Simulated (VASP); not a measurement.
A run of VASP 6.6.1 is set up as follows.

File INCAR:

```
PREC     = Accurate       # precision mode
ENCUT    = 400            # plane-wave cutoff, eV
EDIFF    = 1E-6           # SCF threshold, eV
ISMEAR   = 0              # smearing method
SIGMA    = 0.01           # smearing width, eV
LREAL    = F              # projectors in reciprocal space
LASPH    = T              # aspherical terms in the spheres
NELM     = 100            # most SCF steps
ALGO     = Normal         # electronic algorithm
ISIF     = 2              # what is computed and relaxed
LWAVE    = F              # write WAVECAR
LCHARG   = F              # write CHGCAR
GGA      = PE             # functional
IVDW     = 12             # dispersion correction
IBRION   = 2              # ionic algorithm
NSW      = 120            # ionic steps
EDIFFG   = -0.03          # ionic threshold
ISYM     = 0
```

KPOINTS

```
Automatic mesh
0
Gamma
  1 1 1
```

File POSCAR:

```
H5C5N
1.0
   14.8295939816      0.0000000000      0.0000000000
    0.0000000000     15.3295939816      0.0000000000
    0.0000000000      0.0000000000     15.8295939816
N C H
1 5 5
Selective dynamics
Direct
    0.5211232515      0.5059623167      0.5981024820  F F F
    0.5822309778      0.5303204277      0.5420916836  T T T
    0.5674052314      0.5292779632      0.4555871393  T T T
    0.4841730823      0.5012370616      0.4264891399  T T T
    0.4197714218      0.4756093648      0.4848703280  T T T
    0.4418870560      0.4792922378      0.5699305795  T T T
    0.6460550341      0.5516524843      0.5680634764  T T T
    0.6194700819      0.5498005649      0.4122949075  T T T
    0.4697694751      0.4993844366      0.3595795771  T T T
    0.3540986942      0.4533365849      0.4649330776  T T T
    0.3940156939      0.4600048724      0.6180576092  T T T
```

Potentials or basis: VASP PAW PBE potentials, release 64 (N, C, H).

The run is started by

```sh
$ cat potpaw_PBE.64/N/POTCAR potpaw_PBE.64/C/POTCAR potpaw_PBE.64/H/POTCAR > POTCAR
$ mpirun -np 1 vasp_gam > vasp.out
```

(1) Predict the dispersion energy per atom.

(2) Estimate the gap between the frontier levels.

## Answers

(1) -0.025 eV.

(2) 4.03 eV.

The PBE+D3(BJ) relaxation behind this (11 atoms in its input) took 38 min of wall time on one MPI rank of Intel Xeon Platinum 8259CL (Skylake/Cascade Lake). The host was shared with other jobs, which can slow a run.
